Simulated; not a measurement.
input.yaml

```yaml
crystal:
  lattice:
    - [0.0, 2.3971618501, 2.3971618501]
    - [2.3971618501, 0.0, 2.3971618501]
    - [2.3971618501, 2.3971618501, 0.0]
  atoms:
    - { symbol: Ni, position: [0.125, 0.125, 0.125] }
    - { symbol: Ni, position: [0.875, 0.875, 0.875] }
hamiltonian:
  xc: pbesol
  pseudopotentials:
    kind: paw
    paw:
      Ni: "pseudopotentials/Ni.paw"
basis:
  ecutwfc: 420
  fft_grid_basis: typed
kpoints:
  mp_grid: { grid: [12, 12, 12], shift: [0, 0, 0] }
magnetization:
  spin_polarized: false
scf:
  occupations: { method: fermi_dirac, width: 0.1 }
  lower_state_search: "off"
output:
  stress: true
```

and its output:

```
Warning: the record states the generating functional pbe (its physics header spells it `PBE`), which answers neither for hamiltonian.xc's functional nor for the pbesol family's — results may be inconsistent (PPs are generated against a specific XC)
Engine: dft, aarch64-unknown-linux-gnu
Pseudopotentials: kind: paw
Pseudopotential: Ni, paw, valence charge 18, recommended cutoff 420 eV (normal) 
Functional definition: PBEsol
  exchange = pbesol_x
  correlation = pbesol_c
Crystal: 2 atoms, lattice volume = 27.550 Å³
Basis set: ecut = 420 eV, 537 PW (Γ)
Bands: 22, of which v1, the nominal top of the filled ones, is band 18 counted from 1 (17 counted from 0)
Symmetry: 48 space group operations
Space group: Fd-3m (ITA 227), of the structure as read, at distance tolerance 3.0e-5 Å
k-points: 72 of 1728
Non-local potential: Ni, projectors of the file, l = 0: 3, l = 1: 2, l = 2: 3, l = 3: 1
PAW form: soft (Blöchl's): semilocal exchange-correlation on the pseudo side does not see the compensation charge
PAW frozen core: Ni, regenerated for the run's functional, and the local potential with it (the file was generated under x = pbe(κ = 0.804, μ = 0.2195149727645171), c = pbe(β = 0.06672455060314922))
PAW one-centre angular grid: Ni, 590 points (default); XC on 64 Gauss nodes
Initial density: superposition of atomic densities (neutral atoms: chi_scale 0, normalization atom), corrected by the library's trained network
Initial wavefunctions: pseudopotential atomic-orbital guess
Functional: x = pbesol(κ = 0.804, μ = 0.12345679012345678), c = pbesol(β = 0.046)
SCF iter   1: F=—  HF=-11606.988615 eV  |F-HF|=—  |Δ(HF+E_count)|=         —  Δρ=2.02e-2  dr2=5.17e-2  ethr=1.77e-3  ⟨swp⟩=5.6  Hψ=6001  notcnv=0
SCF iter   2: F=—  HF=-11607.005948 eV  |F-HF|=—  |Δ(HF+E_count)|=   1.73e-2  Δρ=3.10e-2  dr2=1.36e-1  ethr=1.44e-4  ⟨swp⟩=2.0  Hψ=3615  notcnv=0
SCF iter   3: F=—  HF=-11606.979150 eV  |F-HF|=—  |Δ(HF+E_count)|=   2.68e-2  Δρ=3.13e-3  dr2=9.57e-4  ethr=1.44e-4  ⟨swp⟩=2.9  Hψ=3112  notcnv=0
SCF iter   4: F=—  HF=-11606.979017 eV  |F-HF|=—  |Δ(HF+E_count)|=   1.33e-4  Δρ=4.14e-4  dr2=3.33e-5  ethr=2.66e-6  ⟨swp⟩=1.8  Hψ=2310  notcnv=0
SCF iter   5: F=—  HF=-11606.979031 eV  |F-HF|=—  |Δ(HF+E_count)|=   1.46e-5  Δρ=2.35e-4  dr2=1.25e-5  ethr=9.26e-8  ⟨swp⟩=2.4  Hψ=2651  notcnv=0
SCF iter   6: F=—  HF=-11606.979030 eV  |F-HF|=—  |Δ(HF+E_count)|=   1.05e-6  Δρ=2.38e-5  dr2=1.01e-7  ethr=3.47e-8  ⟨swp⟩=2.5  Hψ=2276  notcnv=0
SCF iter   7: F=-11606.979030 eV  HF=-11606.979030 eV  |F-HF|=1.03e-8  |Δ(HF+E_count)|=   3.70e-8  Δρ=1.17e-5  dr2=1.71e-8  ethr=2.78e-10  ⟨swp⟩=4.0  Hψ=5836  notcnv=0
SCF 1 converged in 7 iterations: F = -11606.979030 eV  dr2 = 1.71e-8
SCF converged after 7 iterations
Free energy (F): -11606.979030 eV
Harris-Foulkes:  -11606.979030 eV  (|F-HF|=1.03e-8)
Internal energy: -11606.790256 eV  (E = F + TS)
E sigma→0 (E₀):  -11606.884643 eV
Entropy (-TS):   -0.188774 eV (-94.387 meV/atom)
Fermi energy:    13.251162 eV
--- Per-component energies (eV) ---
  E_band       = -748.006682
  E_kinetic    = 569.081843
  E_local      = -8378.712397  (includes V_loc(G=0)·N_el)
  E_nonlocal   = 1279.324691
  E_hartree    = 3526.780761
  E_xc         = -167.699239
  E_vxc        = -217.001547  (∫ρ·V_xc dr)
  E_paw        = -3193.923628  (= ΣΔE_a)
  E_vpaw       = -1054.248259  (= ΣTr[D̂ρ^β])
  E_aug_tail   = 0.000963  (compensation charges beyond the density's cutoff)
  E_ewald      = -5242.037829
  E_core_change = 0.394578  (= ΣΔE_core)
  E_smearing   = -0.188774  (= −TS)
  E_closure    = 0.000000  (closes the sum)
  Σ components = -11606.979030   (vs F -11606.979030, Δ=0.00e0)
--- Stress (GPa, compression-positive) ---
       18.654998      -0.000000       0.000000
       -0.000000      18.654998       0.000000
        0.000000       0.000000      18.654998
  P = ⅓ Tr σ = 18.6550 GPa (186.550 kbar)
```

Timing: the PBEsol equation of state behind this (2 atoms in its input) needed 1.3 s of wall time on 2 threads of Arm Neoverse V1. The host was shared with other jobs. The program was a development build.
